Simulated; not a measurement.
# Is this structure of CaHO stable?

Atoms and cell were relaxed at zero pressure (13.7 % in volume from the start). The relaxed cell:

```
CELL_PARAMETERS angstrom
4.79354 0.00000 0.00000
0.00000 4.79354 0.00000
0.00000 0.00000 4.43403
ATOMIC_POSITIONS crystal
O 0.00000 0.50000 0.07458
O 0.50000 0.00000 0.92542
H 0.00000 0.50000 0.30075
H 0.50000 0.00000 0.69925
Ca 0.00000 0.00000 0.00000
Ca 0.50000 0.50000 0.00000
```

Space group P4/nmm (No. 129); conventional cell a = 4.794 Å, b = 4.794 Å, c = 4.434 Å, α = 90.00°, β = 90.00°, γ = 90.00°.

Computed with plane-wave PAW DFT: PBE, 420 eV cutoff, 7×7×6 Γ-centred mesh, fermi-dirac occupations of width 0.100 eV. Spin: none; no U, no spin-orbit coupling.

**Question.** What is its formation energy?

**Answer.** -1.483 eV an atom at 0 K against the elements' lowest computed crystals and the free molecules of gases, with no empirical correction.

**Question.** Does it lie on the convex hull?

**Answer.** Among the phases that we computed and relaxed alike, the lowest mixture with other formulas is 33 % H2 + 67 % CaO (shares of atoms). The cell lies 482 meV an atom above it, so it would gain by splitting into them.

The start was: a known structure type with other elements put in, at an estimated volume. An invented cell need not be a known compound.

Caveats: differences under 20 meV an atom lie within the error of meshes and cutoff; the relaxation keeps the start's symmetry, so a distorted cell may lie lower; a metal without spin among anions, where moments or a distortion may lower the energy; zero-point energy is left out, some tens of meV an atom in hydrides, and rivals outside our set may lie lower; no dispersion correction, which matters between weakly bound layers.

Timing: the run behind this (6 atoms in its input) needed 85 s (wall time) on 2 threads of Intel Xeon Platinum 8259CL (Skylake/Cascade Lake), with a peak memory of 0.49 GiB. The command was `dft run input.yaml --threads 2 --pin off --max-ram 3584MiB --backend cpu --events-out ev --progress --plain --runs-dir out`. The host was shared, and the program was a development build.
